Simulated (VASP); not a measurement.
# Gap of MgO (Periclase), level by level, part 2 of 7

Aim: compute the gap of MgO (Periclase) from the cheapest level upwards and hold each value against experiment. LASPH is on for some levels and off for others; the table marks which. The start is a cell from a database of measured crystal structures.

VASP 6.6.1, plane waves and PAW; the level of theory is named at each step.

So far, least gap on mesh and path (eV): step 2 (bands, level LDA) 4.64.

The database entry behind the starting cell differs from later determinations by our own check (about 0.1 % long), so it need not match the best structure at ambient conditions.

### Step 3. Bands with PBEsol

This step: PBEsol; plane waves and PAW (Mg, O) (VASP 6.6.1).

PBEsol restores the gradient expansion of exchange and is tuned for the cells of solids.

File INCAR:

```
SYSTEM = MgO
PREC = Accurate
ENCUT = 520
EDIFF = 1E-06
NELM = 100
ISMEAR = 0
SIGMA = 0.02
LREAL = .FALSE.
ALGO = Normal
GGA = PS
NBANDS = 16
LORBIT = 11
LWAVE = .FALSE.
LCHARG = .FALSE.
KPAR = 4
```

File POSCAR:

```
MgO
1.0
    0.0000000000      2.1085000000      2.1085000000
    2.1085000000      0.0000000000      2.1085000000
    2.1085000000      2.1085000000      0.0000000000
Mg O
1 1
Direct
    0.0000000000      0.0000000000      0.0000000000
    0.5000000000      0.5000000000      0.5000000000
```

File KPOINTS:

```
Automatic mesh
0
Gamma
6 6 6
0 0 0
```

File KPOINTS_OPT:

```
Line mode
16
Line-mode
Reciprocal
  0.00000000   0.00000000   0.00000000 GAMMA
  0.50000000   0.00000000   0.50000000 X

  0.50000000   0.00000000   0.50000000 X
  0.50000000   0.25000000   0.75000000 W

  0.50000000   0.25000000   0.75000000 W
  0.37500000   0.37500000   0.75000000 K

  0.37500000   0.37500000   0.75000000 K
  0.00000000   0.00000000   0.00000000 GAMMA

  0.00000000   0.00000000   0.00000000 GAMMA
  0.50000000   0.50000000   0.50000000 L

  0.50000000   0.50000000   0.50000000 L
  0.62500000   0.25000000   0.62500000 U

  0.62500000   0.25000000   0.62500000 U
  0.50000000   0.25000000   0.75000000 W

  0.50000000   0.25000000   0.75000000 W
  0.50000000   0.50000000   0.50000000 L

  0.50000000   0.50000000   0.50000000 L
  0.37500000   0.37500000   0.75000000 K

  0.62500000   0.25000000   0.62500000 U
  0.50000000   0.00000000   0.50000000 X
```

PAW data sets: Mg and O (PBE family, release 64).

The run is started by

```
mpirun -np 4 vasp_std
```

Numbers of over 12 decimals in the logs are rounded to 6 here.

Output:

```text
[banner, memory and clock lines left out]
running    4 mpi-ranks, on    1 nodes
 distrk:  each k-point on    1 cores,    4 groups
 distr:  one band on    1 cores,    1 groups

 POSCAR found type information on POSCAR MgO
 POSCAR found :  2 types and       2 ions
 [... a notice as in an earlier step ...]

 LDA part: xc-table for (Slater+PW92), standard interpolation
 POSCAR, INCAR and KPOINTS ok, starting setup
 FFT: planning ... GRIDC
 FFT: planning ... GRID_SOFT
 FFT: planning ... GRID
 WAVECAR not read
 entering main loop
       N       E                     dE             d eps       ncg     rms          rms(c)
DAV:   1     0.130050208991E+02    0.13005E+02   -0.42911E+03   592   0.441E+02
DAV:   2    -0.134097348707E+02   -0.26415E+02   -0.25816E+02   696   0.112E+02
DAV:   3    -0.138962096455E+02   -0.48647E+00   -0.48626E+00   600   0.118E+01
DAV:   4    -0.138971841019E+02   -0.97446E-03   -0.97445E-03   688   0.590E-01
DAV:   5    -0.138971868453E+02   -0.27434E-05   -0.27434E-05   576   0.285E-02    0.666E+00
DAV:   6    -0.125461882368E+02    0.13510E+01   -0.65179E+00   560   0.103E+01    0.214E+00
DAV:   7    -0.125262297698E+02    0.19958E-01   -0.58449E-02   576   0.152E+00    0.133E+00
DAV:   8    -0.125127733626E+02    0.13456E-01   -0.28510E-02   552   0.132E+00    0.311E-01
DAV:   9    -0.125120484466E+02    0.72492E-03   -0.10162E-03   640   0.170E-01    0.148E-01
DAV:  10    -0.125119330496E+02    0.11540E-03   -0.34981E-04   624   0.113E-01    0.742E-03
DAV:  11    -0.125119351339E+02   -0.20843E-05   -0.88557E-06   616   0.146E-02    0.396E-03
DAV:  12    -0.125119353640E+02   -0.23000E-06   -0.21515E-07   384   0.283E-03
   1 F= -.12511935E+02 E0= -.12511935E+02  d E =-.205389E-14
 Start KPOINTS_OPT (optional k-point list driver)
k-point batch [1-16\160]
       N       E                     dE             ncg
DAV:   1     0.221112779165E+03   -0.33796E+04      560
DAV:   2    -0.246397060249E+03   -0.46751E+03      680
DAV:   3    -0.257123748203E+03   -0.10727E+02      600
DAV:   4    -0.257144809273E+03   -0.21061E-01      688
DAV:   5    -0.257144872887E+03   -0.63614E-04      600
DAV:   6    -0.257144873135E+03   -0.24763E-06      624
[...]
k-point batch [145-160\160]
       N       E                     dE             ncg
DAV:   1     0.132060103866E+03   -0.58748E+04      544
DAV:   2    -0.328627084853E+03   -0.46069E+03      688
DAV:   3    -0.337973369619E+03   -0.93463E+01      680
DAV:   4    -0.337995354390E+03   -0.21985E-01      664
DAV:   5    -0.337995422060E+03   -0.67670E-04      680
DAV:   6    -0.337995422296E+03   -0.23658E-06      616
```

The job ended after 15 s (4 MPI ranks of AMD EPYC 7R43, shared host; peak memory 0.42 GiB; 57 s of CPU time).

Parts of OUTCAR (step 3):

```text
The static configuration has the point symmetry O_h .

 Found     16 irreducible k-points:

   NELECT =       8.0000    total number of electrons

 E-fermi :   3.1418

 k-point     1 :       0.0000    0.0000    0.0000
  band No.  band energies     occupation
      1     -14.1461      2.00000
      2       3.0417      2.00000
      3       3.0417      2.00000
      4       3.0417      2.00000
      5       7.6417      0.00000
      6      18.6537      0.00000
      7      18.6537      0.00000
      8      18.6537      0.00000
      9      22.4869      0.00000
    ...

 k-point     2 :       0.1667    0.0000    0.0000
  band No.  band energies     occupation
      1     -13.8593      2.00000
      2       1.5115      2.00000
      3       2.8656      2.00000
      4       2.8656      2.00000
      5       9.0709      0.00000
      6      16.3139      0.00000
      7      19.2272      0.00000
      8      19.2272      0.00000
      9      23.0779      0.00000
    ...

  Total       -0.0978638     -0.0978638     -0.0978638     -0.0000000     -0.0000000      0.0000000
  in kB       -8.3633843     -8.3633843     -8.3633843     -0.0000000     -0.0000000      0.0000000
  external PRESSURE =      -8.3633843 kB  Pullay stress =       0.0000000 kB

 POSITION                                       TOTAL-FORCE (eV/Angst)
 -----------------------------------------------------------------------------------
      0.00000      0.00000      0.00000        -0.000000     -0.000000     -0.000000
      2.10850      2.10850      2.10850         0.000000      0.000000      0.000000
 -----------------------------------------------------------------------------------
    total drift:                               -0.000000     -0.000000      0.000000

  FREE ENERGIE OF THE ION-ELECTRON SYSTEM (eV)
  ---------------------------------------------------
  free  energy   TOTEN  =       -12.5119353640 eV

  energy  without entropy=      -12.5119353640  energy(sigma->0) =      -12.51193536

 total charge
# of ion       s       p       d       tot
------------------------------------------
    1        0.149   0.180   0.079   0.409
    2        1.537   3.539   0.000   5.076
--------------------------------------------------
tot          1.687   3.719   0.079   5.485

[... 8 parts as in an earlier step ...]

[... 5 further parts left out ...]
```

The PAW data sets were made with PBE, which is usual practice but a small mismatch for other functionals.

Numbers from this step:

| Item | Value |
| --- | --- |
| free energy (TOTEN) | -12.51 eV |
| Fermi energy | 3.142 eV |
| pressure | -0.8363 GPa |
| least gap on mesh and path | 4.6 eV |
| least direct gap on mesh and path | 4.6 eV |

Electronic bands along the path, in eV, zero at the valence-band top; v1 is the highest filled band, c1 the lowest empty one:

```
          point     v3     v2     v1     c1     c2
              Γ   0.00   0.00   0.00   4.60  15.61
0.53 of the way  -2.85  -0.81  -0.81   8.22  10.70
              X  -4.13  -1.36  -1.36   8.92   9.84
0.53 of the way  -3.79  -1.99  -1.60   9.92  10.83
              W  -2.99  -2.99  -1.79  11.47  11.47
0.47 of the way  -3.38  -2.74  -1.51  10.56  11.81
              K  -3.54  -2.74  -1.16   9.91  11.65
0.53 of the way  -2.79  -1.05  -0.35   7.75  11.93
              Γ   0.00   0.00   0.00   4.60  15.61
0.53 of the way  -2.91  -0.38  -0.38   7.10  12.29
              L  -4.67  -0.66  -0.66   7.72  12.46
0.47 of the way  -4.25  -1.64  -0.83   8.96  12.19
              U  -3.54  -2.74  -1.16   9.91  11.65
0.47 of the way  -3.41  -2.73  -1.44  10.42  11.77
              W  -2.99  -2.99  -1.79  11.47  11.47
0.47 of the way  -3.97  -2.08  -1.05   9.69  12.00
              L  -4.67  -0.66  -0.66   7.72  12.46
0.53 of the way  -4.13  -1.87  -0.88   9.24  12.11
              K  -3.54  -2.74  -1.16   9.91  11.65
      jump to U  -3.54  -2.74  -1.16   9.91  11.65
0.47 of the way  -3.96  -1.88  -1.30   9.35  10.43
              X  -4.13  -1.36  -1.36   8.92   9.84
```

Of the projections kept (Mg, O), the largest for each band there; the rest of the weight can lie on other orbitals:

```
point      v3      v2      v1       c1       c2
    Γ  O 0.98  O 0.98  O 0.98   O 0.52  Mg 1.00
    X  O 0.84  O 0.93  O 0.93  Mg 1.00  Mg 0.90
    W  O 0.87  O 0.87  O 0.89   O 0.69   O 0.69
    K  O 0.86  O 0.86  O 0.94  Mg 0.67  Mg 0.67
    Γ  O 0.98  O 0.98  O 0.98   O 0.52  Mg 1.00
    L  O 0.78  O 0.96  O 0.96  Mg 0.61   O 0.73
```

The electronic bands as a text plot (rows in eV, shown from -4.7 to 9.5 only):

```
    9.2 |      ++++         +               +        +     +   ++
    8.6 |     +                                       +   +
    8.0 |    +               +            ++           + +
    7.4 |                     +        +++              +
    6.8 |   +                  +      +
    6.3 |                            +
    5.7 | ++                    +   +
    5.1 |                          +
    4.5 |+                       ++
    3.9 |
    3.3 |
    2.7 |
    2.1 |
    1.5 |
    0.9 |
    0.4 |
   -0.2 |****                ***********
   -0.8 | *  **          **** * *   *   *******      ********
   -1.4 |  *   ******  **    *              *  *** ** *   *  ****
   -2.0 |   *      ****     *  *     *            *  *     *   *
   -2.6 |    *       ****  *  *              ***** **       ***
   -3.2 |     *      *** **  *        *         ****         *
   -3.8 |      **  **   *  **          *     ***    *       * **
   -4.4 |        **                     *****        *******    *
         Γ       X    W  K        Γ      L     U  W     L   K|U X
```

The gap is 4.60 eV, direct at Γ. Against LDA that is -0.04 eV; the cost is about the same. The gap lies -3.23 eV from the measured 7.83 eV.

### Step 4. Bands with PBE

This step: PBE; plane waves and PAW (Mg, O) (VASP 6.6.1).

PBE, the usual starting point, adds the gradient of the density.

Edit INCAR of step 3 so:

```diff
@@ -9,3 +9,3 @@
 ALGO = Normal
-GGA = PS
+GGA = PE
 NBANDS = 16
```

POSCAR is that of step 3.

KPOINTS is that of step 3.

KPOINTS_OPT is that of step 3.

The run is started by

```
mpirun -np 4 vasp_std
```

Output:

```text
[banner, memory and clock lines left out]
running    4 mpi-ranks, on    1 nodes
[...]
LDA part: xc-table for (Slater+PW92), standard interpolation
 POSCAR, INCAR and KPOINTS ok, starting setup
[...]
entering main loop
       N       E                     dE             d eps       ncg     rms          rms(c)
DAV:   1     0.136295823436E+02    0.13630E+02   -0.42993E+03   592   0.441E+02
DAV:   2    -0.129742809414E+02   -0.26604E+02   -0.26008E+02   696   0.113E+02
DAV:   3    -0.134658375613E+02   -0.49156E+00   -0.49135E+00   600   0.118E+01
DAV:   4    -0.134668447888E+02   -0.10072E-02   -0.10072E-02   680   0.601E-01
[...]
DAV:  10    -0.119067546364E+02    0.66743E-04   -0.41959E-04   592   0.122E-01    0.804E-03
DAV:  11    -0.119067577885E+02   -0.31522E-05   -0.47126E-06   672   0.126E-02    0.533E-03
DAV:  12    -0.119067576535E+02    0.13502E-06   -0.21531E-07   368   0.244E-03
   1 F= -.11906758E+02 E0= -.11906758E+02  d E =-.106716E-15
 Start KPOINTS_OPT (optional k-point list driver)
k-point batch [1-16\160]
       N       E                     dE             ncg
DAV:   1     0.237832032992E+03   -0.33629E+04      560
DAV:   2    -0.231644539106E+03   -0.46948E+03      680
DAV:   3    -0.242447192473E+03   -0.10803E+02      608
DAV:   4    -0.242469028149E+03   -0.21836E-01      688
DAV:   5    -0.242469096186E+03   -0.68037E-04      600
DAV:   6    -0.242469096457E+03   -0.27092E-06      632
[...]
k-point batch [145-160\160]
       N       E                     dE             ncg
DAV:   1     0.149616209469E+03   -0.58572E+04      544
DAV:   2    -0.312934099646E+03   -0.46255E+03      688
DAV:   3    -0.322313715335E+03   -0.93796E+01      680
DAV:   4    -0.322336377936E+03   -0.22663E-01      664
DAV:   5    -0.322336449688E+03   -0.71753E-04      680
DAV:   6    -0.322336449945E+03   -0.25647E-06      616
```

It took 14 s on 4 MPI ranks; peak memory 0.42 GiB; 52 s of CPU time.

Parts of OUTCAR (step 4):

```text
  Total        0.3917653      0.3917653      0.3917653      0.0000000     -0.0000000      0.0000000
  in kB       33.4800200     33.4800200     33.4800200      0.0000000     -0.0000000      0.0000000
  external PRESSURE =      33.4800200 kB  Pullay stress =       0.0000000 kB

 POSITION                                       TOTAL-FORCE (eV/Angst)
 -----------------------------------------------------------------------------------
      0.00000      0.00000      0.00000         0.000000      0.000000     -0.000000
      2.10850      2.10850      2.10850        -0.000000     -0.000000      0.000000
 -----------------------------------------------------------------------------------
    total drift:                               -0.000000     -0.000000      0.000000

  FREE ENERGIE OF THE ION-ELECTRON SYSTEM (eV)
  ---------------------------------------------------
  free  energy   TOTEN  =       -11.9067576535 eV

  energy  without entropy=      -11.9067576535  energy(sigma->0) =      -11.90675765

[... 2 parts as in an earlier step ...]

[... 1 further part left out ...]
[key lines of the parts left out:]
E-fermi :   3.2673
```

At this level the cell is under a pressure of 3.3 GPa, so at these settings it is away from equilibrium.

Electronic bands along the path, in eV, zero at the valence-band top; v1 is the highest filled band, c1 the lowest empty one:

```
          point     v3     v2     v1     c1     c2
              Γ   0.00   0.00   0.00   4.69  15.78
0.53 of the way  -2.81  -0.80  -0.80   8.31  10.89
              X  -4.07  -1.34  -1.34   9.12   9.93
0.53 of the way  -3.73  -1.96  -1.58  10.10  10.92
              W  -2.94  -2.94  -1.76  11.62  11.62
0.47 of the way  -3.32  -2.69  -1.48  10.72  11.89
              K  -3.48  -2.70  -1.14  10.07  11.73
0.53 of the way  -2.75  -1.03  -0.34   7.84  12.10
              Γ   0.00   0.00   0.00   4.69  15.78
0.53 of the way  -2.87  -0.37  -0.37   7.21  12.45
              L  -4.60  -0.65  -0.65   7.87  12.57
0.47 of the way  -4.19  -1.62  -0.82   9.11  12.30
              U  -3.48  -2.70  -1.14  10.07  11.73
0.47 of the way  -3.36  -2.69  -1.42  10.58  11.86
              W  -2.94  -2.94  -1.76  11.62  11.62
0.47 of the way  -3.91  -2.04  -1.03   9.83  12.12
              L  -4.60  -0.65  -0.65   7.87  12.57
0.53 of the way  -4.07  -1.84  -0.86   9.38  12.23
              K  -3.48  -2.70  -1.14  10.07  11.73
      jump to U  -3.48  -2.70  -1.14  10.07  11.73
0.47 of the way  -3.90  -1.85  -1.28   9.54  10.52
              X  -4.07  -1.34  -1.34   9.12   9.93
```

Of the projections kept (Mg, O), the largest for each band there; the rest of the weight can lie on other orbitals:

```
point      v3      v2      v1       c1       c2
    Γ  O 0.98  O 0.98  O 0.98   O 0.52  Mg 1.00
    X  O 0.84  O 0.93  O 0.93  Mg 1.00  Mg 0.90
    W  O 0.88  O 0.88  O 0.89   O 0.68   O 0.68
    K  O 0.86  O 0.86  O 0.94  Mg 0.68  Mg 0.67
    Γ  O 0.98  O 0.98  O 0.98   O 0.52  Mg 1.00
    L  O 0.79  O 0.96  O 0.96  Mg 0.62   O 0.72
```

The electronic bands as a text plot (rows in eV, shown from -4.6 to 9.7 only):

```
    9.4 |      ++++         +               +        +     +   ++
    8.8 |     +                                       +   +
    8.2 |    +               +             +           + +
    7.6 |                              ++++             +
    7.0 |   +                 +       +
    6.4 |                      +     +
    5.8 |  +                    +   +
    5.2 | +                        +
    4.6 |+                       ++
    4.0 |
    3.4 |
    2.8 |
    2.3 |
    1.7 |
    1.1 |
    0.5 |
   -0.1 |***                  *********
   -0.7 | * ***           *******      *******       ********
   -1.3 |  *   *****   ***   *      *       * ***  ** *   *  ****
   -1.9 |   *      ****     *  *     *           **  *     *   *
   -2.5 |    *      ** **  *  *              ***** **       ***
   -3.1 |     *      *** **  *        *         ****
   -3.7 |      **  **   *  **          *     ***    *       ****
   -4.3 |        **                     *****        *******    *
         Γ       X    W  K        Γ      L     U  W     L   K|U X
```

The gap is 4.69 eV, direct at Γ. Against LDA that is +0.05 eV; the cost is about the same. The gap lies -3.14 eV from the measured 7.83 eV.

(Continued in part 3 of 7.)

[Lines on the potential files, build, host, timing and source positions are cut from VASP's logs without a mark.]

[Logs are printed without paths, hosts, clocks, repeated set-up lines and the standing remarks that a program may print on its own settings, such as how far it seeks lower states.]

[Hosts, paths, dates, database ids (printed as entryN), source tags and the programs' standing remarks are cut or masked in the printed files.]

[A measured line is paired with the nearest computed mode of its activity, which favours agreement.]

[In band tables of VASP the shares of atoms and orbitals are scaled to a sum of 1 inside the atoms' spheres.]
